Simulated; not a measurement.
## What a trial cell of ZrMn2N2 relaxes into

Level of theory: DFT PBE, scalar-relativistic, plane waves, PAW. Cutoff 420 eV, Gaussian smearing, Γ-centred meshes. Cell and atoms relax first on a coarse mesh, the cell is then made exact in the group found at 0.06 to 0.08 Å, and last on a converged mesh; the steps can't lower the symmetry of their start. Collinear spin, starting moments Mn 4.0 (×2) μB; the moments died out early, so the last step has no spin.

The guess for ZrMn2N2 was made by a generator: random cell by space group and Wyckoff sites (P6/mmm, No. 191). The dimensions are guesses.

Space group P6/mmm (No. 191). a = 4.222 Å, b = 4.222 Å, c = 4.839 Å, α = 90.00°, β = 90.00°, γ = 120.00°
| atom | site | symmetry | x | y | z |
| --- | --- | --- | --- | --- | --- |
| Zr | 1b | 6/mmm | 0.0000 | 0.0000 | 0.5000 |
| Mn | 2c | -6m2 | 0.3333 | 0.6667 | 0.0000 |
| N | 2d | -6m2 | 0.3333 | 0.6667 | 0.5000 |

Energies over the elements count from the elements' standard structures at the same level (N₂ as a molecule), with no fitted energy shifts.

Q: Describe the relaxed structure.

A: The symmetry stays P6/mmm (No. 191). The volume per atom shrinks by 25.9 %, from 14.9 to 11.1 Å³. The shortest distance goes from 2.42 Å (Mn–N) to 1.77 Å (Mn–N). The ratio c/a of the conventional cell changes by a factor of 0.73. Conventional cell: a = 4.251 Å, c = 3.536 Å. Around Zr lie 6 N at 2.45 Å and 12 Mn at 3.02 Å; Mn is surrounded by 2 N at 1.77 Å, 3 Mn at 2.45 Å, 6 N at 3.02 Å and 6 Zr at 3.02 Å; N has 2 Mn at 1.77 Å, 3 N at 2.45 Å and 3 Zr at 2.45 Å.

```
Zr Mn N
1.0
     4.25070    0.00000    0.00000
    -2.12535    3.68121    0.00000
     0.00000    0.00000    3.53605
Zr Mn N
1 2 2
Direct
  0.00000 0.00000 0.50000
  0.33333 0.66667 0.00000
  0.66667 0.33333 0.00000
  0.33333 0.66667 0.50000
  0.66667 0.33333 0.50000
```

Q: Give its energy and gap.

A:

| Quantity | Value |
| --- | --- |
| Energy over the elements | −0.52 eV/atom |
| Gap on the 12×12×10 mesh of the 5-atom cell | 0 eV (a metal) |

The last run used Gaussian smearing of 0.10 eV. Trial moments died out on the coarse mesh, so the last step has no spin; another magnetic start might hold. Symmetry constrained the relaxation, so the result can be a saddle point. Another cell of the same search, in P-3m1, lies 120 meV/atom lower, so this cell isn't the stable form at this level.

Cost: 3 of the runs behind this (PBE cell relaxation; inputs of 5 atoms) took 71 s to 8 min of wall time each, on one thread of Arm Neoverse N1. Launch command: `dft run input.yaml --threads 1 --pin off --max-ram 2560MiB --backend cpu --events-out ev --progress --plain --runs-dir out`. The hosts were shared, and the program was a development build.
